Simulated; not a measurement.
A run on rocksalt MgTe left the output below. It starts from the PBE minimum.

Structure:
```cif
data_structure
_symmetry_space_group_name_H-M 'P 1'
_symmetry_Int_Tables_number 1
_cell_length_a 4.2255
_cell_length_b 4.2255
_cell_length_c 4.2255
_cell_angle_alpha 60.000
_cell_angle_beta 60.000
_cell_angle_gamma 60.000
_cell_volume 53.35
loop_
_atom_site_label
_atom_site_type_symbol
_atom_site_fract_x
_atom_site_fract_y
_atom_site_fract_z
_atom_site_occupancy
Mg1 Mg 0.00000 0.00000 0.00000 1
Te1 Te 0.50000 0.50000 0.50000 1
```

Abridged output:
```
Crystal: 2 atoms, lattice volume = 53.350 Å³
Basis set: ecut = 420 eV, 1037 PW (Γ)
Bands: 17, of which v1, the nominal top of the filled ones, is band 13 counted from 1 (12 counted from 0)
Symmetry: 48 space group operations
Space group: Fm-3m (ITA 225)
k-points: 16 of 216
preconditioner: auto → none  [insulator: Δε(μ)=0.342 eV  σ=0.020 eV  ℏωp=14.4 eV]
relax step 1: F+E_penalty+E_count = -8730.45522593 eV  P = -3.001 GPa  Ω = 53.350 Å³
relax step 2: F+E_penalty+E_count = -8730.48595322 eV  P = +1.064 GPa  Ω = 49.045 Å³
relax step 3: F+E_penalty+E_count = -8730.48887153 eV  P = -0.111 GPa  Ω = 50.103 Å³
relax step 4: F+E_penalty+E_count = -8730.48892305 eV  P = -0.004 GPa  Ω = 50.001 Å³
relax step 5: F+E_penalty+E_count = -8730.48846541 eV  P = -0.006 GPa  Ω = 50.001 Å³  (SCF on a basis re-selected at this cell)
Free energy (F): -8730.488465 eV
Fermi energy:    8.270561 eV
--- Per-component energies (eV) ---
  E_band       = -589.421335
  E_kinetic    = 259.844670
  E_local      = -2732.245354
  E_nonlocal   = -207.950415
  E_hartree    = 1324.043513
  E_xc         = -153.754740
  E_vxc        = -143.776535
  E_paw        = -4782.457744
  E_vpaw       = -413.380566
  E_ewald      = -2438.797336
  E_core_change = 0.829141
  E_smearing   = -0.000001
--- Stress (GPa, compression-positive) ---
       -0.005836       0.000000       0.000000
        0.000000      -0.005836       0.000000
        0.000000       0.000000      -0.005836
  P = ⅓ Tr σ = -0.0058 GPa (-0.058 kbar)
--- Relaxed structure (4 steps of the walk, 4 accepted, 1 SCFs on fresh bases) ---
  F+E_penalty+E_count = -8730.48846541 eV
  cell:  # Å, volume = 50.0015 Å³
    - [0.000000, 2.924046, 2.924046]
    - [2.924046, 0.000000, 2.924046]
    - [2.924046, 2.924046, 0.000000]
  atoms:
    - { symbol: Mg, position: [0.000000, 0.000000, 0.000000] }
    - { symbol: Te, position: [0.500000, 0.500000, 0.500000] }
```

Question: Reconstruct the input.

Answer:
```yaml
crystal:
  # lattice and atoms as above
kpoints:
  mp_grid: { grid: [6, 6, 6] }
hamiltonian:
  xc: lda
scf:
  occupations: { method: fermi_dirac, width: 0.02 }
relax:
  f_tol: 0.005
  cell: {}
```
The relax steps with a changing cell volume need the relax block with cell. Close relatives of this functional can't be ruled out from these lines alone. Keys that aren't typed take their defaults; thresholds and the kind of smearing can't be read off these lines.

Command: `dft run input.yaml --threads 2 --pin off --max-ram 2211MiB --backend cpu --events-out ev --progress --plain --runs-dir out`.

Question: It took 1.8 s on 2 threads of Arm Neoverse V2, on a shared host. What peak of host memory did it reach?

Answer: About 0.29 GiB.

Values at 0 K without nuclear motion; spin polarisation is off, and the phase may be a hypothetical one.
